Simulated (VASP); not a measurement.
# AlAs in VASP: how settings move the PBE single point

The PBE single point of AlAs (zincblende), under -1.0 % biaxial strain in x and y, free along z is repeated with altered inputs. Which of them can be trusted?

Program: VASP 6.6.1. PAW datasets, plane waves. Spin-unpolarised (in the reference); all numbers are computed.

### Step 1. Starting point

The cell comes from an earlier relaxation with r2SCAN in another program, then strained, with the atoms relaxed again. Some of the altered inputs switch spin polarisation on.

It is tetragonal, I-4m2 (No. 119); a = 3.975 Å, c = 5.731 Å in the conventional setting, 22.64 Å³ an atom. Near Al stand 4 As at 2.45 Å; near As stand 4 Al at 2.45 Å.

Structure file:

```xyz
2
Lattice="0.0000 2.8105 2.8657 2.8105 0.0000 2.8657 2.8105 2.8105 0.0000" Properties=species:S:1:pos:R:3 pbc="T T T"
Al    0.0000    0.0000    0.0000
As    1.4053    1.4053    1.4328
```

### Step 2. Reference

File INCAR:

```
ENCUT = 520.000000
SIGMA = 0.020000
EDIFF = 1.00e-07
GGA = PE
PREC = Accurate
IBRION = -1
ISIF = 2
ISMEAR = -1
NBANDS = 11
NELM = 120
NSW = 0
LASPH = .TRUE.
LCHARG = .FALSE.
LWAVE = .FALSE.
LREAL = .FALSE.
```

File KPOINTS:

```
KPOINTS created by Atomic Simulation Environment
0
Gamma
8 8 8
0 0 0
```

File POSCAR:

```
Al As
 1.0000000000000000
     0.0000000000000000    2.8105353913000002    2.8656608198000000
     2.8105353913000002    0.0000000000000000    2.8656608198000000
     2.8105353913000002    2.8105353913000002    0.0000000000000000
 Al  As
   1   1
Cartesian
  0.0000000000000000  0.0000000000000000  0.0000000000000000
  1.4052676956500001  1.4052676956500001  1.4328304099000000
```

A file KPOINTS_OPT adds named points for the levels; it doesn't enter the self-consistent loop.

Potentials: the recommended PBE PAW datasets, 8 valence electrons.

Command:

```
> mpirun -np 1 vasp_std
```

### Step 3. Try 1

Changes to INCAR since step 2:

```diff
@@ -8,4 +8,2 @@
 ISMEAR = -1
-NBANDS = 11
-NELM = 120
 NSW = 0
@@ -15 +13,3 @@
 LREAL = .FALSE.
+NBANDS = 16
+NELM = 58
```

KPOINTS is that of step 2.

POSCAR is that of step 2.

### Step 4. Try 2

File INCAR:

```
ENCUT = 520.000000
SIGMA = 0.020000
EDIFF = 1.00e-07
PREC = Accurate
IBRION = -1
ISIF = 2
ISMEAR = -1
NSW = 0
LASPH = .TRUE.
LCHARG = .FALSE.
LWAVE = .FALSE.
LREAL = .FALSE.
GGA = RE
NBANDS = 6
NELM = 68
```

KPOINTS is that of step 2.

POSCAR is that of step 2.

### Step 5. Try 3

Changes to INCAR since step 2:

```diff
@@ -3,3 +3,2 @@
 EDIFF = 1.00e-07
-GGA = PE
 PREC = Accurate
@@ -15 +14,3 @@
 LREAL = .FALSE.
+GGA = PE
+ALGO = Fast
```

KPOINTS is that of step 2.

POSCAR is that of step 2.

### Step 6. Try 4

Changes to INCAR since step 2:

```diff
@@ -9,3 +9,2 @@
 NBANDS = 11
-NELM = 120
 NSW = 0
@@ -15 +14,4 @@
 LREAL = .FALSE.
+NELM = 80
+ISPIN = 2
+MAGMOM = 1.0
```

KPOINTS is that of step 2.

POSCAR is that of step 2.

Before running it: what results should come out? Wanted: for each run, changed; ending; energy change; pressure; electronic steps; usable.

The runs gave:

| run | changed | ending | energy change (meV/atom) | pressure (GPa) | gap on the mesh (eV; negative: overlap) | electronic steps | time | usable |
| --- | --- | --- | --- | --- | --- | --- | --- | --- |
| ref. | – | converged | 0 | 2.9 | 1.37 | 14 | 25 s | yes |
| 1 | NBANDS = 16, NELM = 58 | converged | 0.0 | 2.9 | 1.37 | 13 | 40 s | yes |
| 2 | GGA = RE, NBANDS = 6, NELM = 68 | converged | – | 4.0 | 1.42 | 14 | 17 s | yes |
| 3 | ALGO = Fast | converged | 0.0 | 2.9 | 1.37 | 14 | 28 s | yes |
| 4 | ISPIN = 2, MAGMOM = 1 | refused | – | – | – | – | 0.8 s | no |

What this shows: Of 4 altered inputs, 1 gave no result, 3 gave usable results.

Cost: 4 of the runs behind this (VASP; inputs of 2 atoms) needed 17 to 40 s of wall time each, on one MPI rank of Intel Xeon Platinum 8488C. Among them: PBE single point, 25 s. The hosts were shared, so the times are rough.
